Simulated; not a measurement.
Level of theory: DFT PBE, scalar-relativistic, plane waves, PAW, and for the lanthanide a 4f-in-core norm-conserving potential. Cutoff 690 eV, Γ-centred meshes of about 0.25 Å⁻¹ or finer for metals and 0.3 Å⁻¹ for insulators (2π included), Gaussian smearing. No spin polarisation.

Temperature and zero-point effects are left out.

Two relaxed structures of TbGe5:

A.

```xyz
6
Lattice="2.8397 -3.0653 0.0000 2.8397 3.0653 0.0000 0.0000 0.0000 7.6466" Properties=species:S:1:pos:R:3 pbc="T T T"
Tb    0.0000    0.0000    0.0000
Ge    2.8397    1.2854    2.4767
Ge    2.8397   -1.2854    2.4767
Ge    2.8397   -1.2854    5.1699
Ge    2.8397    1.2854    5.1699
Ge    2.8397    0.0000    0.0000
```

B.

```xyz
6
Lattice="5.8436 0.0000 0.0000 -2.9218 5.0607 0.0000 0.0000 0.0000 4.2087" Properties=species:S:1:pos:R:3 pbc="T T T"
Tb    0.0000    0.0000    2.1044
Ge    0.0000    3.3738    2.1044
Ge   -1.8454    3.1964    0.0000
Ge    3.6908    0.0000    0.0000
Ge    1.0764    1.8643    0.0000
Ge    2.9218    1.6869    2.1044
```

Question: Which form is favoured at zero pressure, and by what margin per atom?

Answer: A is lower, by 27 meV/atom. A has space group Cmmm (No. 65), 22.2 Å³/atom and no gap on its mesh; B has space group P-62m (No. 189), 20.7 Å³/atom and no gap. Counting Ge atoms around Tb (those within 1.25 times the shortest such distance or 1.15 times the sum of covalent radii, 1.27 where that leaves under three; a plus sign parts nearer from farther groups), A has Tb 8 and B has Tb 6+6. A holds Ge–Ge units of three or more atoms (shortest 2.57 Å); in B the shortest Ge–Ge distance is 2.80 Å, near bonding range too. The lower one is the more open, so pressure narrows the difference. In A, Tb has 2 Ge at 2.84 Å and 6 Ge at 3.05–3.07 Å; around Ge on a site of symmetry m lie 5 Ge at 2.57–2.88 Å and 1 Tb at 3.05 Å; Ge on a site of symmetry mmm has 4 Ge at 2.79 Å, 2 Tb at 2.84 Å and 2 Tb at 3.07 Å. In B, Tb is surrounded by 6 Ge at 3.01 Å and 6 Ge at 3.37 Å; Ge on a site of symmetry -6 has 6 Ge at 2.80 Å, 3 Tb at 3.37 Å and 3 Ge at 3.37 Å; Ge on a site of symmetry m2m has 4 Ge at 2.80 Å, 2 Tb at 3.01 Å and 4 Ge at 3.21 Å. Both come from trial cells of a structure search, whose lowest cell (P2_1/m, 20.3 Å³/atom) lies 135 meV/atom below the lower of the two.

For metals, differences of a few meV/atom aren't resolved. Cells relaxed within their symmetry can be saddle points. Some structure types and database cells were kept out of the candidates from the start, so a known form may be missing.

The lanthanide is trivalent by construction, without f bands, f moments or other valences.

Cost: 3 of the runs behind this (PBE cell relaxation; inputs of 6 to 12 atoms) took 5 to 19 min of wall time each, on 1 to 4 threads of Intel Xeon at 2.5 GHz (Skylake/Cascade Lake). Launch command of the longest: `dft run input.yaml --threads 4 --pin off --max-ram 11264MiB --backend cpu --events-out ev --progress --plain --runs-dir out`. The hosts were shared with other jobs. The program was a development build.
